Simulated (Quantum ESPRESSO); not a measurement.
# LiCl (Fm-3m): zone-centre phonons, part 3 of 4

Aim: the zone-centre modes of LiCl (Fm-3m).

Quantum ESPRESSO 7.5; DFT LDA, scalar-relativistic, plane waves, PseudoDojo norm-conserving pseudopotentials.

So far. Step 6 (Modes with the sum rule): The rule moves no optical mode by more than 0.1 cm⁻¹. Step 7 (Modes along a direction of q (1 0 0)): The field moves one mode, from 229 to 413 cm⁻¹; the others stay.

The database entry behind the starting cell differs from later determinations by our own check (0.1 to 0.3 % short, probably kX units), so it need not match the best structure at ambient conditions.

**9. Zone-centre response, volume × 0.94**

It starts from a fresh copy of the ground state of step 8.

Contents of ph.in:

```
phonons
 &inputph
    prefix='x',
    outdir='./tmp',
    fildyn='s.dyn',
    tr2_ph=1.0d-18,
    epsil=.true.,
 /
0.000000000000 0.000000000000 0.000000000000
```

Command:

```console
OMP_NUM_THREADS=1 mpirun -n 4 ph.x -nk 4 -in ph.in > ph.out
```

What it wrote:

```text
[banners, grids, parts of the stress and lines that vanish by symmetry left out]
[banner, memory and clock lines left out]
Program PHONON v.7.5

     ./tmp/x.save/

     IMPORTANT: XC functional enforced from input :
     Exchange-correlation= PW
                           (   1   4   0   0   0   0   0)
     Any further DFT definition will be discarded
     Please, verify this is what you really want

     G-vector sticks info

     Reading collected, re-writing distributed wavefunctions in ./tmp/

     Number and degeneracy of irreps per q-point
       N         xq(1)         xq(2)         xq(3)   N irreps
       1   0.000000000   0.000000000   0.000000000       2
        3   3

     Calculation of q =    0.0000000   0.0000000   0.0000000

     phonons

     bravais-lattice index     =            0
     lattice parameter (alat)  =       6.4982  a.u.
     unit-cell volume          =     194.0294 (a.u.)^3
     number of atoms/cell      =            2
     number of atomic types    =            2
     kinetic-energy cut-off    =      81.0000  Ry
     charge density cut-off    =     324.0000  Ry
     convergence threshold     =      1.0E-18
     beta                      =       0.7000
     number of iterations used =            4
     Exchange-correlation= PW
                           (   1   4   0   0   0   0   0)

     celldm(1)=    6.49822  celldm(2)=    0.00000  celldm(3)=    0.00000
     celldm(4)=    0.00000  celldm(5)=    0.00000  celldm(6)=    0.00000

     crystal axes: (cart. coord. in units of alat)
               a(1) = ( -0.7071  0.0000  0.7071 )
               a(2) = (  0.0000  0.7071  0.7071 )
               a(3) = ( -0.7071  0.7071  0.0000 )

     reciprocal axes: (cart. coord. in units 2 pi/alat)
               b(1) = ( -0.7071 -0.7071  0.7071 )
               b(2) = (  0.7071  0.7071  0.7071 )
               b(3) = ( -0.7071  0.7071 -0.7071 )

     Atoms inside the unit cell:

     Cartesian axes

     site n.  atom      mass           positions (alat units)
        1  Li      6.9400   tau(    1) = (    0.00000    0.00000    0.00000  )
        2  Cl     35.4500   tau(    2) = (   -0.70711    0.70711    0.70711  )

     Computing dynamical matrix for
                    q = (   0.0000000   0.0000000   0.0000000 )

     49 Sym.Ops. (with q -> -q+G )

     G cutoff =  346.5561  (  19195 G-vectors)     FFT grid: ( 40, 40, 40)
     number of k points=    29
                       cart. coord. in units 2pi/alat
        k(    1) = (   0.0000000   0.0000000   0.0000000), wk =   0.0039062
        k(    2) = (  -0.0883883   0.0883883  -0.0883883), wk =   0.0312500
        k(    3) = (  -0.1767767   0.1767767  -0.1767767), wk =   0.0312500
        [... further k-points left out ...]

     PseudoPot. # 1 for Li read from file:
     ./pseudo/Li.upf
     Pseudo is Norm-conserving, Zval =  3.0
     Using radial grid of 1944 points,  4 beta functions with:
                l(1) =   0
                l(2) =   0
                l(3) =   1
                l(4) =   1

     PseudoPot. # 2 for Cl read from file:
     ./pseudo/Cl.upf
     Pseudo is Norm-conserving + core correction, Zval =  7.0
     Using radial grid of 1016 points,  6 beta functions with:
                l(1) =   0
                l(2) =   0
                l(3) =   1
                l(4) =   1
                l(5) =   2
                l(6) =   2

     Mode symmetry, O_h (m-3m)  point group:

     Electric field:
     Dielectric constant
     Born effective charges as d Force / d E

     Atomic displacements:
     There are    2 irreducible representations

     Representation     1      3 modes -  To be done

     Representation     2      3 modes -  To be done

     Alpha used in Ewald sum =   2.8000

     Electric Fields Calculation

      iter #   1   av.it.:   6.0
      thresh= 1.000E-02 alpha_mix =  0.700 |ddv_scf|^2 =  1.408E-07

      iter #   2   av.it.:  11.1
      thresh= 3.752E-05 alpha_mix =  0.700 |ddv_scf|^2 =  1.669E-08

      iter #   3   av.it.:  11.2
      thresh= 1.292E-05 alpha_mix =  0.700 |ddv_scf|^2 =  7.058E-11

      iter #   4   av.it.:  11.3
      thresh= 8.401E-07 alpha_mix =  0.700 |ddv_scf|^2 =  5.218E-13

      iter #   5   av.it.:  11.1
      thresh= 7.223E-08 alpha_mix =  0.700 |ddv_scf|^2 =  4.733E-15

      iter #   6   av.it.:  11.4
      thresh= 6.880E-09 alpha_mix =  0.700 |ddv_scf|^2 =  2.581E-17

      iter #   7   av.it.:  11.9
      thresh= 5.081E-10 alpha_mix =  0.700 |ddv_scf|^2 =  2.830E-20

     End of electric fields calculation

          Dielectric constant in cartesian axis

          (       3.285218768       0.000000000       0.000000000 )
          (       0.000000000       3.285218768      -0.000000000 )
          (       0.000000000      -0.000000000       3.285218768 )

          Effective charges (d Force / dE) in cartesian axis without acoustic sum rule applied (asr)

           atom    1  Li    Mean Z*:        1.15252
      Ex  (        1.15252        0.00000        0.00000 )
      Ey  (        0.00000        1.15252       -0.00000 )
      Ez  (        0.00000       -0.00000        1.15252 )
           atom    2  Cl    Mean Z*:       -1.15356
      Ex  (       -1.15356        0.00000        0.00000 )
      Ey  (        0.00000       -1.15356        0.00000 )
      Ez  (        0.00000       -0.00000       -1.15356 )

          Effective charges Sum: Mean:       -0.00104
             -0.00104        0.00000        0.00000
              0.00000       -0.00104       -0.00000
              0.00000        0.00000       -0.00104

          Effective charges (d Force / dE) in cartesian axis with asr applied:
           atom    1  Li    Mean Z*:        1.15304
      E*x (        1.15304       -0.00000       -0.00000 )
      E*y (       -0.00000        1.15304       -0.00000 )
      E*z (       -0.00000       -0.00000        1.15304 )
           atom    2  Cl    Mean Z*:       -1.15304
      E*x (       -1.15304        0.00000        0.00000 )
      E*y (        0.00000       -1.15304        0.00000 )
      E*z (        0.00000        0.00000       -1.15304 )

     Representation #   1 modes #   1   2   3

     Self-consistent Calculation

      iter #   1   av.it.:   6.7
      thresh= 1.000E-02 alpha_mix =  0.700 |ddv_scf|^2 =  2.986E-07

      iter #   2   av.it.:  11.9
      thresh= 5.464E-05 alpha_mix =  0.700 |ddv_scf|^2 =  2.816E-08

      iter #   3   av.it.:  11.8
      thresh= 1.678E-05 alpha_mix =  0.700 |ddv_scf|^2 =  4.493E-10

      iter #   4   av.it.:  11.8
      thresh= 2.120E-06 alpha_mix =  0.700 |ddv_scf|^2 =  9.729E-13

      iter #   5   av.it.:  11.7
      thresh= 9.863E-08 alpha_mix =  0.700 |ddv_scf|^2 =  7.469E-15

      iter #   6   av.it.:  11.7
      thresh= 8.643E-09 alpha_mix =  0.700 |ddv_scf|^2 =  6.951E-17

      iter #   7   av.it.:  11.9
      thresh= 8.337E-10 alpha_mix =  0.700 |ddv_scf|^2 =  1.444E-19

     End of self-consistent calculation

     Convergence has been achieved

     Representation #   2 modes #   4   5   6

     Self-consistent Calculation

      iter #   1   av.it.:   5.4
      thresh= 1.000E-02 alpha_mix =  0.700 |ddv_scf|^2 =  1.052E-07

      iter #   2   av.it.:  11.4
      thresh= 3.243E-05 alpha_mix =  0.700 |ddv_scf|^2 =  3.403E-09

      iter #   3   av.it.:  11.9
      thresh= 5.834E-06 alpha_mix =  0.700 |ddv_scf|^2 =  3.490E-10

      iter #   4   av.it.:  11.8
      thresh= 1.868E-06 alpha_mix =  0.700 |ddv_scf|^2 =  1.428E-12

      iter #   5   av.it.:  11.9
      thresh= 1.195E-07 alpha_mix =  0.700 |ddv_scf|^2 =  4.629E-15

      iter #   6   av.it.:  11.5
      thresh= 6.804E-09 alpha_mix =  0.700 |ddv_scf|^2 =  2.569E-17

      iter #   7   av.it.:  11.8
      thresh= 5.068E-10 alpha_mix =  0.700 |ddv_scf|^2 =  7.195E-20

     End of self-consistent calculation

     Convergence has been achieved

     Number of q in the star =    1
     List of q in the star:
          1   0.000000000   0.000000000   0.000000000

          Dielectric constant in cartesian axis

          (       3.285218768       0.000000000       0.000000000 )
          (       0.000000000       3.285218768      -0.000000000 )
          (       0.000000000      -0.000000000       3.285218768 )

          Effective charges (d Force / dE) in cartesian axis without acoustic sum rule applied (asr)

           atom    1  Li    Mean Z*:        1.15252
      Ex  (        1.15252        0.00000        0.00000 )
      Ey  (        0.00000        1.15252       -0.00000 )
      Ez  (        0.00000       -0.00000        1.15252 )
           atom    2  Cl    Mean Z*:       -1.15356
      Ex  (       -1.15356        0.00000        0.00000 )
      Ey  (        0.00000       -1.15356        0.00000 )
      Ez  (        0.00000       -0.00000       -1.15356 )

          Effective charges Sum: Mean:       -0.00104
             -0.00104        0.00000        0.00000
              0.00000       -0.00104       -0.00000
              0.00000        0.00000       -0.00104

          Effective charges (d Force / dE) in cartesian axis with asr applied:
           atom    1  Li    Mean Z*:        1.15304
      E*x (        1.15304       -0.00000       -0.00000 )
      E*y (       -0.00000        1.15304       -0.00000 )
      E*z (       -0.00000       -0.00000        1.15304 )
           atom    2  Cl    Mean Z*:       -1.15304
      E*x (       -1.15304        0.00000        0.00000 )
      E*y (        0.00000       -1.15304        0.00000 )
      E*z (        0.00000        0.00000       -1.15304 )

     Diagonalizing the dynamical matrix

     q = (    0.000000000   0.000000000   0.000000000 )

 **************************************************************************
     freq (    1) =      -0.026603 [THz] =      -0.887387 [cm-1]
     freq (    2) =      -0.026603 [THz] =      -0.887387 [cm-1]
     freq (    3) =      -0.026603 [THz] =      -0.887387 [cm-1]
     freq (    4) =       8.123883 [THz] =     270.983579 [cm-1]
     freq (    5) =       8.123883 [THz] =     270.983579 [cm-1]
     freq (    6) =       8.123883 [THz] =     270.983579 [cm-1]
 **************************************************************************

     Mode symmetry, O_h (m-3m)  point group:

     freq (   1-   3) =         -0.9  [cm-1]   --> T_1u G_15  G_4- I
     freq (   4-   6) =        271.0  [cm-1]   --> T_1u G_15  G_4- I
```

The job ended after 46 s (4 MPI ranks of Arm Neoverse V1, shared host; 3.1 min of CPU time).

Read from the output:

| Quantity | Value |
| --- | --- |
| miss of the charge sum rule | 0.001040 e |
| largest acoustic frequency at the zone centre before the sum rule | -0.89 cm⁻¹ |
| highest optical zone-centre mode (no LO-TO term) | 271.0 cm⁻¹ |
| lowest optical zone-centre mode | 271.0 cm⁻¹ |
| mean high-frequency dielectric constant | 3.285 |
| largest Born charge in size (third of the trace) | 1.154 e |

Born charge (rows field, columns displacement), before the sum rule (e), principal values of the symmetric part by kind of site:

```tsv
atom	atoms with these values	low	middle	high	mean
Li1	1	1.15	1.15	1.15	1.15
Cl2	1	-1.15	-1.15	-1.15	-1.15
```

In full for Cl2:

```
-1.15  0.00  0.00
 0.00 -1.15  0.00
 0.00  0.00 -1.15
```

High-frequency dielectric tensor:

```
3.29 0.00 0.00
0.00 3.29 0.00
0.00 0.00 3.29
```

The highest optical mode without the LO-TO term lies at 271.0 cm⁻¹.

**10. Self-consistent run for the response, volume × 0.97**

Contents of scf.in:

```
 &control
    calculation='scf',
    prefix='x',
    outdir='./tmp',
    pseudo_dir='./pseudo',
    tprnfor=.true.,
    tstress=.true.,
 /
 &system
    ibrav=0,
    nat=2,
    ntyp=2,
    ecutwfc=81.0,
    occupations='fixed',
    nbnd=7,
 /
 &electrons
    conv_thr=1.0d-12,
    mixing_beta=0.7,
    electron_maxstep=100,
 /
ATOMIC_SPECIES
 Li      6.9400  Li.upf
 Cl     35.4500  Cl.upf
CELL_PARAMETERS angstrom
    -2.457130631    0.000000000    2.457130631
     0.000000000    2.457130631    2.457130631
    -2.457130631    2.457130631    0.000000000
ATOMIC_POSITIONS crystal
 Li     0.000000000   0.000000000   0.000000000
 Cl     0.500000000   0.500000000   0.500000000
K_POINTS automatic
 8 8 8 0 0 0
```

Command:

```console
OMP_NUM_THREADS=1 mpirun -n 4 pw.x -nk 4 -in scf.in > scf.out
```

What it wrote:

```text
[banners, grids, parts of the stress and lines that vanish by symmetry left out]
[banner, memory and clock lines left out]
Program PWSCF v.7.5

[...]
kinetic-energy cutoff     =      81.0000  Ry
     charge density cutoff     =     324.0000  Ry
     scf convergence threshold =      1.0E-12
[...]
Exchange-correlation= SLA  PW   NOGX NOGC
                           (   1   4   0   0   0   0   0)
[...]
48 Sym. Ops., with inversion, found
[...]
number of k points=    29
[...]
c_bands:  1 eigenvalues not converged
[...]
End of self-consistent calculation
[...]
highest occupied, lowest unoccupied level (ev):     2.6556    9.1767
!    total energy              =     -47.30899485 Ry
[...]
convergence has been achieved in   8 iterations
[...]
atom    1 type  1   force =     0.00000000   -0.00000000    0.00000000
     atom    2 type  2   force =     0.00000000    0.00000000   -0.00000000
     Total force =     0.000000     Total SCF correction =     0.000000
[...]
total   stress  (Ry/bohr**3)                   (kbar)     P=       13.27
[...]
XML data file, charge density, pseudopotentials, collected wavefunctions
```

Elapsed: 3.5 s, on 4 MPI ranks.

Numbers from this step:

```
volume per atom   : 14.83 Å³
pressure          : 1.327 GPa
gap on the k-mesh : 6.521 eV
```

**11. Zone-centre response, volume × 0.97**

It starts from a fresh copy of the ground state of step 10.

ph.in is that of step 9.

Command:

```console
OMP_NUM_THREADS=1 mpirun -n 4 ph.x -nk 4 -in ph.in > ph.out
```

What it wrote:

```text
[banners, grids, parts of the stress and lines that vanish by symmetry left out]
[banner, memory and clock lines left out]
Program PHONON v.7.5

[...]
Exchange-correlation= PW
                           (   1   4   0   0   0   0   0)
[...]
kinetic-energy cut-off    =      81.0000  Ry
     charge density cut-off    =     324.0000  Ry
     convergence threshold     =      1.0E-18
[...]
Exchange-correlation= PW
                           (   1   4   0   0   0   0   0)
[...]
q = (   0.0000000   0.0000000   0.0000000 )
     49 Sym.Ops. (with q -> -q+G )
     G cutoff =  353.8910  (  19747 G-vectors)     FFT grid: ( 40, 40, 40)
     number of k points=    29
[...]
Mode symmetry, O_h (m-3m)  point group:
[...]
Dielectric constant
[...]
End of electric fields calculation
          Dielectric constant in cartesian axis
          (       3.235447934       0.000000000       0.000000000 )
[...]
Ey  (       -0.00000        1.15948        0.00000 )
      Ez  (       -0.00000        0.00000        1.15948 )
           atom    2  Cl    Mean Z*:       -1.16044
      Ex  (       -1.16044        0.00000        0.00000 )
      Ey  (        0.00000       -1.16044       -0.00000 )
      Ez  (        0.00000       -0.00000       -1.16044 )
          Effective charges Sum: Mean:       -0.00096
[...]
Effective charges (d Force / dE) in cartesian axis with asr applied:
           atom    1  Li    Mean Z*:        1.15996
[...]
atom    2  Cl    Mean Z*:       -1.15996
[...]
q = (    0.000000000   0.000000000   0.000000000 )
[...]
freq (    1) =      -0.030112 [THz] =      -1.004413 [cm-1]
     freq (    2) =      -0.030112 [THz] =      -1.004413 [cm-1]
     freq (    3) =      -0.030112 [THz] =      -1.004413 [cm-1]
     freq (    4) =       7.478334 [THz] =     249.450387 [cm-1]
     freq (    5) =       7.478334 [THz] =     249.450387 [cm-1]
     freq (    6) =       7.478334 [THz] =     249.450387 [cm-1]
[...]
Mode symmetry, O_h (m-3m)  point group:
     freq (   1-   3) =         -1.0  [cm-1]   --> T_1u G_15  G_4- I
     freq (   4-   6) =        249.5  [cm-1]   --> T_1u G_15  G_4- I
```

Wall time 47 s (4 MPI ranks); 3.1 min of CPU time.

This step gave:

```yaml
miss_of_the_charge_sum_rule: 9.60e-4 e
largest_acoustic_frequency_at_the_zone_centre_before_the_sum_rule: -1 cm⁻¹
highest_optical_zone_centre_mode_no_lo_to_term: 249.4 cm⁻¹
lowest_optical_zone_centre_mode: 249.4 cm⁻¹
mean_high_frequency_dielectric_constant: 3.235
largest_born_charge_in_size_third_of_the_trace: 1.160 e
```

Born charge (rows field, columns displacement), before the sum rule (e), principal values of the symmetric part by kind of site:

```tsv
atom	atoms with these values	low	middle	high	mean
Li1	1	1.16	1.16	1.16	1.16
Cl2	1	-1.16	-1.16	-1.16	-1.16
```

In full for Cl2:

```
-1.16  0.00  0.00
 0.00 -1.16  0.00
 0.00  0.00 -1.16
```

The highest optical mode without the LO-TO term lies at 249.4 cm⁻¹, -21.5 from the run before.

**12. Ground state, volume × 1.03**

scf.in: that of step 10 with these lines changed.

```diff
@@ -25,5 +25,5 @@
 CELL_PARAMETERS angstrom
-    -2.457130631    0.000000000    2.457130631
-     0.000000000    2.457130631    2.457130631
-    -2.457130631    2.457130631    0.000000000
+    -2.506783011    0.000000000    2.506783011
+     0.000000000    2.506783011    2.506783011
+    -2.506783011    2.506783011    0.000000000
 ATOMIC_POSITIONS crystal
```

Command:

```console
OMP_NUM_THREADS=1 mpirun -n 4 pw.x -nk 4 -in scf.in > scf.out
```

What it wrote:

```text
[banners, grids, parts of the stress and lines that vanish by symmetry left out]
[banner, memory and clock lines left out]
Program PWSCF v.7.5

[...]
kinetic-energy cutoff     =      81.0000  Ry
     charge density cutoff     =     324.0000  Ry
     scf convergence threshold =      1.0E-12
[...]
Exchange-correlation= SLA  PW   NOGX NOGC
                           (   1   4   0   0   0   0   0)
[...]
48 Sym. Ops., with inversion, found
[...]
number of k points=    29
[...]
End of self-consistent calculation
[...]
highest occupied, lowest unoccupied level (ev):     2.0725    8.4772
!    total energy              =     -47.30902120 Ry
[...]
convergence has been achieved in   8 iterations
[...]
atom    1 type  1   force =    -0.00000000   -0.00000000   -0.00000000
     atom    2 type  2   force =     0.00000000    0.00000000    0.00000000
     Total force =     0.000000     Total SCF correction =     0.000000
[...]
total   stress  (Ry/bohr**3)                   (kbar)     P=      -11.36
[...]
XML data file, charge density, pseudopotentials, collected wavefunctions
```

Run time: 3.5 s. Hardware: 4 MPI ranks.

This step gave:

```yaml
volume_per_atom: 15.75 Å³
pressure: -1.136 GPa
gap_on_the_k_mesh: 6.405 eV
```

**13. Zone-centre response, volume × 1.03**

It starts from a fresh copy of the ground state of step 12.

ph.in is that of step 11.

Command:

```console
OMP_NUM_THREADS=1 mpirun -n 4 ph.x -nk 4 -in ph.in > ph.out
```

What it wrote:

```text
[banners, grids, parts of the stress and lines that vanish by symmetry left out]
[banner, memory and clock lines left out]
Program PHONON v.7.5

[...]
Exchange-correlation= PW
                           (   1   4   0   0   0   0   0)
[...]
kinetic-energy cut-off    =      81.0000  Ry
     charge density cut-off    =     324.0000  Ry
     convergence threshold     =      1.0E-18
[...]
Exchange-correlation= PW
                           (   1   4   0   0   0   0   0)
[...]
q = (   0.0000000   0.0000000   0.0000000 )
     49 Sym.Ops. (with q -> -q+G )
     G cutoff =  368.3380  (  20875 G-vectors)     FFT grid: ( 40, 40, 40)
     number of k points=    29
[...]
Mode symmetry, O_h (m-3m)  point group:
[...]
Dielectric constant
[...]
End of electric fields calculation
          Dielectric constant in cartesian axis
          (       3.145588354      -0.000000000      -0.000000000 )
[...]
Ey  (       -0.00000        1.17185        0.00000 )
      Ez  (       -0.00000        0.00000        1.17185 )
           atom    2  Cl    Mean Z*:       -1.17270
      Ex  (       -1.17270        0.00000       -0.00000 )
      Ey  (        0.00000       -1.17270       -0.00000 )
      Ez  (       -0.00000       -0.00000       -1.17270 )
          Effective charges Sum: Mean:       -0.00084
[...]
Effective charges (d Force / dE) in cartesian axis with asr applied:
           atom    1  Li    Mean Z*:        1.17228
[...]
atom    2  Cl    Mean Z*:       -1.17228
[...]
q = (    0.000000000   0.000000000   0.000000000 )
[...]
freq (    1) =      -0.038655 [THz] =      -1.289401 [cm-1]
     freq (    2) =      -0.038655 [THz] =      -1.289401 [cm-1]
     freq (    3) =      -0.038655 [THz] =      -1.289401 [cm-1]
     freq (    4) =       6.242855 [THz] =     208.239233 [cm-1]
     freq (    5) =       6.242855 [THz] =     208.239233 [cm-1]
     freq (    6) =       6.242855 [THz] =     208.239233 [cm-1]
[...]
Mode symmetry, O_h (m-3m)  point group:
     freq (   1-   3) =         -1.3  [cm-1]   --> T_1u G_15  G_4- I
     freq (   4-   6) =        208.2  [cm-1]   --> T_1u G_15  G_4- I
```

Elapsed: 47 s, on 4 MPI ranks.

This step gave:

- miss of the charge sum rule: 8.50e-4 e
- largest acoustic frequency at the zone centre before the sum rule: -1.29 cm⁻¹
- highest optical zone-centre mode (no LO-TO term): 208.2 cm⁻¹
- lowest optical zone-centre mode: 208.2 cm⁻¹
- mean high-frequency dielectric constant: 3.146
- largest Born charge in size (third of the trace): 1.173 e

Born charge (rows field, columns displacement), before the sum rule (e), principal values of the symmetric part by kind of site:

```tsv
atom	atoms with these values	low	middle	high	mean
Li1	1	1.17	1.17	1.17	1.17
Cl2	1	-1.17	-1.17	-1.17	-1.17
```

In full for Cl2:

```
-1.17  0.00  0.00
 0.00 -1.17  0.00
 0.00  0.00 -1.17
```

The highest optical mode without the LO-TO term lies at 208.2 cm⁻¹, -41.2 from the run before.

[end of part 3 of 4]

[Host names and launcher messages were left out of these logs when they were recorded.]

[Logs are printed without paths, hosts, clocks, repeated set-up lines and the standing remarks that a program may print on its own settings, such as how far it seeks lower states.]

[Hosts, paths, dates, database ids (printed as entryN), source tags and the programs' standing remarks are cut or masked in the printed files.]
